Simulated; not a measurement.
## BiPd2S2: reading a single point

```
CELL_PARAMETERS angstrom
-0.00014 3.90281 0.01765
3.86050 -0.00014 -0.00076
1.93146 1.92162 -6.52550
ATOMIC_POSITIONS crystal
Pd 0.76689 0.19974 0.49322
Pd 0.19686 0.78619 0.53498
S 0.42361 0.30401 0.24488
S 0.71418 0.70554 0.73059
Bi 0.04620 0.00751 0.01809
```

The numbers come from plane-wave PAW DFT: PBE, with U_eff = 1.38 eV on Pd d, V = 0.43 eV between Pd d and S p within 2.379 Å (all-electron-ortho-atomic projectors), collinear spin, 420 eV, 5×5×3 (shifted by 0.5, 0.5, 0.5 steps) k points, fermi-dirac occupations (width 0.1 eV). Nothing was relaxed.

The state carries no moments; the state need not be the lowest.

- Charges: Bader charges in e: Bi +0.89, Pd +0.06, S -0.64 to -0.37. In the mean Bi gives up most and S takes most.
- Forces: The largest is on Pd2: 7.97 eV/Å, components (-3.49, 6.70, 2.54). It makes 149° with the line to a nearest neighbour, S4 at 1.98 Å, pointing away from it.
- Stress: The pressure is 14.8 GPa (compression positive), so with the atoms held at these fractions the cell would first expand; the forces are large, so a full relaxation may end otherwise. The principal stresses 1.6, 16.8, 25.9 GPa differ, so its shape would change too.
- At the Fermi level: It is a metal, with about 3.4 states/eV a cell as the mean within 0.25 eV of the Fermi level, mostly S p (42 %), Pd d (34 %) and Bi p (17 %).

Origin: a cell with some sites substituted, so it need not be a known compound. Caveats: the input typed no starting moments; the k mesh is coarse if the cell is a metal; atoms or cell far from equilibrium.

Run time: the run behind this (5 atoms in its input) needed 77 s (wall time) on one thread (processor not recorded). The program was a development build.
